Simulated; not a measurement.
All numbers below come from an electronic-structure code, DFT PBE, scalar-relativistic, plane waves, PAW. Settings: cutoff 420 eV, Γ-centred meshes spaced at most about 0.3 Å⁻¹, and about 0.25 Å⁻¹ or finer for metals (2π included), Gaussian smearing. No spin polarisation in the final relaxations.

Temperature and zero-point effects are left out. All come from trial cells, and lower structures may exist.

Question: Which of these relaxed structures of Ge₂F is the lowest in energy?
1. Space group Fmmm (No. 69), orthorhombic, a = 2.877 Å, b = 5.157 Å, c = 13.181 Å. Around Ge lie 2 F at 2.42 Å; around F lie 4 Ge at 2.42 Å.
2. Space group P4_2/nmc (No. 137), tetragonal, a = 2.792 Å, c = 12.830 Å. Ge is surrounded by 2 F at 2.38 Å; F has 4 Ge at 2.38 Å and 4 F at 2.79 Å.
3. Space group P6/mmm (No. 191), hexagonal, a = 4.364 Å, c = 2.931 Å. Ge has 3 Ge at 2.52 Å, 6 F at 2.91 Å and 2 Ge at 2.93 Å; around F lie 12 Ge at 2.91 Å and 2 F at 2.93 Å (long contacts).
4. Space group P4_2/mnm (No. 136), tetragonal, a = 4.795 Å, c = 5.119 Å. Ge has 1 F at 2.02 Å; F has 2 Ge at 2.02 Å.

Answer: 2. It has space group P4_2/nmc (No. 137); the next, 1, with space group Fmmm (No. 69), lies 49 meV/atom higher. Counting F atoms around Ge (those within 1.25 times the shortest such distance or 1.15 times the sum of covalent radii; the shortest distance is added where it is long for a bond), the lowest and the next both have Ge 2 from 2.4 Å.

Weakly bound directions are ill-defined at this level, which has no dispersion term (P4_2/nmc, Fmmm, P4_2/mnm), and this can change margins and order among such cells. In Fmmm, P6/mmm an odd number of electrons in the primitive cell allows no gap without spin; a larger cell or a magnetic state could open one. Cells relaxed within their symmetry can be saddle points. Some candidate types were left out of the draw beforehand, so a known form may be missing.

Timing: 4 of the runs behind this (PBE cell relaxation; inputs of 3 to 6 atoms) took 41 s to 16 min of wall time each, on one thread of Intel Xeon 6975P-C (Granite Rapids). Launch command: `dft run input.yaml --threads 1 --pin off --max-ram 2560MiB --backend cpu --events-out ev --progress --plain --runs-dir out`. The hosts were shared with other jobs. The program was a development build.
